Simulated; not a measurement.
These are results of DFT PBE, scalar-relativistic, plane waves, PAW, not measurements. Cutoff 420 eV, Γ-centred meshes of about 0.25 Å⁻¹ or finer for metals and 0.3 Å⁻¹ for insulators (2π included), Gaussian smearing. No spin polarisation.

Temperature and zero-point effects are left out.

Compare these two cells of Ag2PdS2, each relaxed at this level.

A.

```xyz
5
Lattice="3.4513 0.0000 0.0000 -1.7256 2.9889 0.0000 0.0000 0.0000 8.8804" Properties=species:S:1:pos:R:3 pbc="T T T"
Ag    0.0000    1.9926    5.4597
Ag    1.7256    0.9963    3.4206
Pd    0.0000    0.0000    0.0000
S     1.7256    0.9963    7.4743
S     0.0000    1.9926    1.4061
```

B.

```xyz
5
Lattice="-2.4925 2.4925 4.3810 2.4925 -2.4925 4.3810 2.4925 2.4925 -4.3810" Properties=species:S:1:pos:R:3 pbc="T T T"
Ag    0.0000    2.4925    2.1905
Ag    0.0000    0.0000    0.0000
Pd    2.4925    0.0000    2.1905
S     0.0000    0.0000    6.3738
S     0.0000    0.0000    2.3882
```

Question: Which is lower in energy, and by how much?

Answer: A is lower, by 13 meV/atom. A has space group P-3m1 (No. 164), 18.3 Å³/atom and no gap on its mesh; B has space group I-4m2 (No. 119), 21.8 Å³/atom and no gap. Counting S atoms around Ag and Pd (those within 1.25 times the shortest such distance or 1.15 times the sum of covalent radii; a slash parts the counts of unlike sites), A has Ag 3, Pd 6 and B has Ag 2/4, Pd 4. The denser one is the lower, and pressure would at first widen the difference. In A, Ag has 3 S at 2.83 Å and 3 Ag at 2.85 Å; around Pd lie 6 S at 2.44 Å; around S lie 3 Pd at 2.44 Å and 3 Ag at 2.83 Å. In B, Ag on its first site has 4 S at 2.50 Å; around Pd lie 4 S at 2.50 Å; S is surrounded by 3 Ag at 2.39–2.50 Å and 2 Pd at 2.50 Å; 1 more site not described. Both come from trial cells of a structure search, whose lowest cell (Pnnm, 19.4 Å³/atom) lies 112 meV/atom below the lower of the two.

The k mesh leaves some 4 meV/atom of noise in the energy of each metallic cell. Trial moments fell under 0.15 μB along the way in P-3m1 and I-4m2; another start might hold them. Cells relaxed within their symmetry can be saddle points. Some candidate types were left out of the draw beforehand, so a known form may be missing.

Wall-clock times, where recorded: PBE single point (4 runs, 5 atoms), 8 to 44 s each; PBE cell relaxation (3 runs, 5 to 10 atoms), 52 s to 3.5 min each. They ran on one thread of Intel Xeon Platinum 8488C (Sapphire Rapids). Launch command: `dft run input.yaml --threads 1 --pin off --max-ram 2560MiB --backend cpu --events-out ev --progress --plain --runs-dir out`. This isn't a like-for-like benchmark. The hosts were shared with other jobs. The program was a development build.
